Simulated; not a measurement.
Theory: DFT PBE, scalar-relativistic, plane waves, PAW. Several structures of GaSe₃ were relaxed, and the powder pattern of one of them was computed from 10° to 70° in 2θ (λ = 1.5406 Å; lines under 1 % are left out).

Cu Kα1 powder pattern (kinematic, no thermal factors).
| 2θ (°) | relative intensity |
| --- | --- |
| 31.88 | 100 |
| 45.71 | 72 |
| 56.81 | 25 |
| 66.63 | 12 |

Problem. Which structure gives it?
A.

```
Ga Se
1.0
     6.52143    0.00000    0.00000
    -3.26072    5.64773    0.00000
     0.00000    0.00000    5.71005
Ga Se
2 6
Direct
  0.33333 0.66667 0.25000
  0.66667 0.33333 0.75000
  0.79546 0.59091 0.25000
  0.20454 0.79546 0.75000
  0.40909 0.20454 0.25000
  0.20454 0.40909 0.75000
  0.79546 0.20454 0.25000
  0.59091 0.79546 0.75000
```

B.

```
Ga Se
1.0
     5.52701    0.00000    0.00000
     0.00000    5.52701    0.00000
     0.00000    0.00000    5.52701
Ga Se
2 6
Direct
  0.00000 0.00000 0.00000
  0.50000 0.50000 0.50000
  0.00000 0.50000 0.25000
  0.00000 0.50000 0.75000
  0.25000 0.00000 0.50000
  0.75000 0.00000 0.50000
  0.50000 0.75000 0.00000
  0.50000 0.25000 0.00000
```

C.

```
Ga Se
1.0
     4.39569    0.00000    0.00000
     0.00000    4.39569    0.00000
     0.00000    0.00000    4.39569
Ga Se
1 3
Direct
  0.00000 0.00000 0.00000
  0.50000 0.50000 0.00000
  0.50000 0.00000 0.50000
  0.00000 0.50000 0.50000
```

D.

```
Ga Se
1.0
    -2.80485    2.80485    2.80485
     2.80485   -2.80485    2.80485
     2.80485    2.80485   -2.80485
Ga Se
1 3
Direct
  0.00000 0.00000 0.00000
  0.00000 0.50000 0.50000
  0.50000 0.00000 0.50000
  0.50000 0.50000 0.00000
```

Solution. D. Its strongest line, at 2θ = 31.88°, has d = λ/(2 sin θ) = 2.805 Å and is the (2 0 0) reflection of the conventional Im-3m cell with a = 5.610 Å. The others have their strongest lines at 35.4° (A); 36.3° (B); 35.3° (C).

The cells needn't be stable.
